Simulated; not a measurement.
All numbers below come from DFT PBE, scalar-relativistic, plane waves, PAW. Settings: cutoff 420 eV, Γ-centred meshes spaced at most about 0.3 Å⁻¹, and about 0.25 Å⁻¹ or finer for metals (2π included), Gaussian smearing. No spin polarisation.

Temperature and zero-point effects are left out.

Two forms of In3TeMo3 were relaxed alike.

A.

Space group R-3m:H (No. 166). a = 5.617 Å, b = 5.617 Å, c = 16.200 Å, α = 90.00°, β = 90.00°, γ = 120.00°
```tsv
atom	site	symmetry	x	y	z
In	6c	3m	0.3333	0.6667	0.9797
In	3a	-3m	0.0000	0.0000	0.0000
Te	3b	-3m	0.6667	0.3333	0.8333
Mo	9d	.2/m	0.1667	0.3333	0.8333
```

B.

Space group P6_3/m (No. 176). a = 9.153 Å, b = 9.153 Å, c = 4.506 Å, α = 90.00°, β = 90.00°, γ = 120.00°
| atom | site | symmetry | x | y | z |
| --- | --- | --- | --- | --- | --- |
| In | 6h | m.. | 0.3742 | 0.9739 | 0.2500 |
| Te | 2d | -6.. | 0.3333 | 0.6667 | 0.7500 |
| Mo | 6h | m.. | 0.8388 | 0.0046 | 0.2500 |

Question: Which form is favoured at zero pressure, and by what margin per atom?

Answer: B is lower, by 121 meV/atom. A has space group R-3m (No. 166), 21.1 Å³/atom and no gap on its mesh; B has space group P6_3/m (No. 176), 23.3 Å³/atom and no gap. Counting In or Mo atoms around Te (for each partner element, those within 1.25 times its shortest distance or 1.15 times the sum of covalent radii, where it is the nearest in units of that sum or under 1.3; a plus sign parts groups by distance over the sum of covalent radii), A has Te 8 and B has Te 3+6. The lower one is the more open, so pressure narrows the difference. Even the lower one lies +0.36 eV/atom against the reference forms of the elements (uncorrected), so neither is stable at this level. Both come from invented guesses.

Spin–orbit coupling, which can matter for Te, is left out. Cells relaxed within their symmetry can be saddle points.
